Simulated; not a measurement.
The calculation used an electronic-structure code, DFT PBE, scalar-relativistic, plane waves, PAW. All cells share a 420 eV cutoff and Γ-centred k meshes spaced at most about 0.3 Å⁻¹ (about 0.25 or finer for metals, 2π included). No spin polarisation.

These are static total energies at zero pressure.

Two forms of B₃As₄ were relaxed alike.

1.

```xyz
7
Lattice="3.4074 0.0000 0.0000 -1.7037 2.9509 0.0000 0.0000 0.0000 10.5491" Properties=species:S:1:pos:R:3 pbc="T T T"
B     0.0000    0.0000    0.8728
B     0.0000    0.0000    9.6763
B     0.0000    0.0000    5.2745
As    0.0000    1.9673    4.1118
As    1.7037    0.9836    6.4373
As    1.7037    0.9836    8.9816
As    0.0000    1.9673    1.5675
```

2.

```xyz
7
Lattice="4.7690 0.0000 0.0000 0.0000 4.7690 0.0000 0.0000 0.0000 4.7690" Properties=species:S:1:pos:R:3 pbc="T T T"
B     2.3845    0.0000    2.3845
B     0.0000    2.3845    2.3845
B     2.3845    2.3845    0.0000
As    3.5883    3.5883    1.1807
As    1.1807    1.1807    1.1807
As    3.5883    1.1807    3.5883
As    1.1807    3.5883    3.5883
```

**Question.** Which form is favoured at zero pressure, and by what margin per atom?

**Answer.** Cell 2 is lower, by 83 meV/atom. Cell 1 has space group P-3m1 (No. 164), 15.2 Å³/atom and no gap on its mesh; cell 2 has space group P-43m (No. 215), 15.5 Å³/atom and no gap. Counting As atoms around B (those within 1.25 times the shortest such distance or 1.15 times the sum of covalent radii, 1.27 where that leaves under three; a slash parts the counts of unlike sites), cell 1 has B 3/6 and cell 2 has B 4. Cell 1 holds B–B pairs (shortest 1.75 Å) and As–As pairs (shortest 2.54 Å); in cell 2 the shortest B–B distance is 3.37 Å and the shortest As–As distance is 3.34 Å. Even the lower one lies +0.22 eV/atom against the reference forms of the elements (uncorrected), so neither is stable at this level. Both come from invented guesses.

In P-3m1, P-43m an odd number of electrons in the primitive cell allows no gap without spin; a larger cell or a magnetic state could open one. Cells relaxed within their symmetry can be saddle points.
